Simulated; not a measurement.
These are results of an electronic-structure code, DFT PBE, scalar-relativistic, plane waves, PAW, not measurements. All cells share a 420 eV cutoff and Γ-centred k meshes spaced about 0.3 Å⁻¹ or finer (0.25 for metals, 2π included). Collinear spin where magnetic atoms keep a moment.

These are static total energies at zero pressure.

Two forms of Sr4AuN3 were relaxed alike.

A. (ferromagnetic moments up to 0.8 μB)

Space group I4/mmm (No. 139). a = 5.753 Å, b = 5.753 Å, c = 10.944 Å, α = 90.00°, β = 90.00°, γ = 90.00°
```json
{"atom": "Sr", "site": "4e", "symmetry": "4mm", "x": "0.0000", "y": "0.0000", "z": "0.2791"}
{"atom": "Sr", "site": "4c", "symmetry": "mmm.", "x": "0.0000", "y": "0.5000", "z": "0.0000"}
{"atom": "Au", "site": "2a", "symmetry": "4/mmm", "x": "0.0000", "y": "0.0000", "z": "0.0000"}
{"atom": "N", "site": "4d", "symmetry": "-4m2", "x": "0.0000", "y": "0.5000", "z": "0.2500"}
{"atom": "N", "site": "2b", "symmetry": "4/mmm", "x": "0.5000", "y": "0.5000", "z": "0.0000"}
```

B. (no moments)

Space group P4/mmm (No. 123). a = 3.272 Å, b = 3.272 Å, c = 14.353 Å, α = 90.00°, β = 90.00°, γ = 90.00°
```
atom  site  symmetry       x       y       z
  Sr    2g       4mm  0.0000  0.0000  0.8282
  Sr    2g       4mm  0.0000  0.0000  0.3892
  Au    1c     4/mmm  0.5000  0.5000  0.0000
   N    2h       4mm  0.5000  0.5000  0.2591
   N    1d     4/mmm  0.5000  0.5000  0.5000
```

Question: Which is lower in energy, and by how much?

Answer: A is lower, by 17 meV/atom. A has space group I4/mmm (No. 139), 22.6 Å³/atom and no gap on its mesh; B has space group P4/mmm (No. 123), 19.2 Å³/atom and no gap. Counting N atoms around Au and Sr (those within 1.25 times the shortest such distance or 1.15 times the sum of covalent radii; a plus sign parts nearer from farther groups; the shortest distance is added where it is long for a bond; a slash parts the counts of unlike sites), A has Sr 4/1+4, Au 12 from 4.0 Å and B has Sr 4/8, Au 2 from 3.7 Å. Their magnetic states differ too, which can make part of the margin. The lower one is the more open, so pressure narrows the difference. In A, Sr on a site of symmetry 4mm has 1 N at 2.42 Å, 4 N at 2.89 Å and 1 Au at 3.05 Å; Au has 4 Sr at 2.88 Å and 2 Sr at 3.05 Å; around N on a site of symmetry -4m2 lie 6 Sr at 2.74–2.89 Å; 2 more sites not described. In B, Sr on its first site is surrounded by 4 N at 2.63 Å, 5 Sr at 3.12–3.27 Å and 4 Au at 3.38 Å; Au is surrounded by 4 Au at 3.27 Å, 8 Sr at 3.38 Å and 2 N at 3.72 Å; N on a site of symmetry 4mm has 4 Sr at 2.63 Å, 4 Sr at 2.97 Å, 5 N at 3.27–3.46 Å and 1 Au at 3.72 Å; 2 more sites not described. Both come from trial cells of a structure search, whose lowest cell (P4/mmm, 25.1 Å³/atom) lies 124 meV/atom below the lower of the two.

For metals, differences of a few meV/atom aren't resolved. Spin–orbit coupling, which can matter for Au, is left out. Another magnetic order may lie lower. Trial moments fell under 0.15 μB along the way in P4/mmm; another start might hold them. Cells relaxed within their symmetry can be saddle points. Some candidate types were left out of the draw beforehand, so a known form may be missing.

Wall time of the runs with 8 atoms in the input, where recorded: PBE single point (2 runs), 80 to 81 s each; PBE cell relaxation (3 runs), 3.4 to 21 min each. They ran on one thread of Intel Xeon at 2.5 GHz (Skylake/Cascade Lake). Launch command: `dft run input.yaml --threads 1 --pin off --max-ram 2560MiB --backend cpu --events-out ev --progress --plain --runs-dir out`. The times give a sense of scale, and aren't a controlled comparison. The hosts were shared, so the times are rough. The program was a development build.
